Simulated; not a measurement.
## Structure search for Ta2NiP4

Computed with an electronic-structure code, DFT PBE, scalar-relativistic, plane waves, PAW. Settings: cutoff 420 eV, Γ-centred meshes spaced at most about 0.3 Å⁻¹, and about 0.25 Å⁻¹ or finer for metals (2π included), Gaussian smearing. No spin polarisation.

Energies over the elements count from the elements' standard structures at the same level, with no fitted energy shifts. The references include black phosphorus.

All energies are static (0 K, no zero-point motion). The comparison covers the computed candidates alone. These runs have no spin–orbit coupling, which can matter for Ta. A magnetic state wasn't ruled out in cells without spin, among them P-3m1, I4/mmm at 15.3 Å³/atom, I4/mmm at 16.1 Å³/atom. The reference form of P is held partly by dispersion forces, which this level lacks.

Invented guesses were relaxed alike, and ends that match in structure were merged. ΔE counts from the first row. Coordination counts P atoms around Ni and Ta (those within 1.25 times the shortest such distance or 1.15 times the sum of covalent radii).

```
#           reached from  type and space group  atoms  Å³/atom  coordination  ΔE (meV/atom)  gap on mesh (eV)
1   Ta2AgS4 type (P-3m1)       P-3m1 (No. 164)      7     15.1    Ta 6, Ni 6              0              0.00
2            random cell      I4/mmm (No. 139)      7     15.3    Ta 8, Ni 8            310              0.00
3  ErV2Ga4 type (I4/mmm)      I4/mmm (No. 139)      7     16.1    Ta 8, Ni 4            457              0.00
```

The lowest: Space group P-3m1 (No. 164), trigonal, a = 3.321 Å, c = 11.036 Å. Ta has 6 P at 2.51–2.57 Å and 1 Ni at 2.88 Å; Ni is surrounded by 6 P at 2.29 Å and 2 Ta at 2.88 Å; around P on its first site lie 3 Ni at 2.29 Å and 3 Ta at 2.51 Å; around P on its second site lie 3 Ta at 2.57 Å and 3 P at 2.68 Å. Its energy over the elements is −0.49 eV/atom. It lies below the elements, which doesn't yet make it stable against other compounds or structures. An observed structure of this formula, if there is one, may be missing.

Space group P-3m1 (No. 164). a = 3.321 Å, b = 3.321 Å, c = 11.036 Å, α = 90.00°, β = 90.00°, γ = 120.00°
```csv
atom,site,symmetry,x,y,z
Ta,2c,3m.,0.0000,0.0000,0.2392
Ni,1b,-3m.,0.0000,0.0000,0.5000
P,2d,3m.,0.6667,0.3333,0.3864
P,2d,3m.,0.3333,0.6667,0.9152
```

The second: Space group I4/mmm (No. 139), tetragonal, a = 5.765 Å, c = 6.443 Å. Ta is surrounded by 8 P at 2.60 Å, 2 Ni at 2.88 Å and 2 Ta at 3.22 Å; Ni is surrounded by 8 P at 2.60 Å and 4 Ta at 2.88 Å; P is surrounded by 2 Ni at 2.60 Å, 4 Ta at 2.60 Å, 4 P at 2.88 Å and 2 P at 3.22 Å. Counting P atoms around Ni and Ta, the first has Ta 6, Ni 6 and the second has Ta 8, Ni 8. Cells relaxed within their symmetry can be saddle points. Some structure types and database cells were kept out of the candidates from the start, so a known form may be missing.
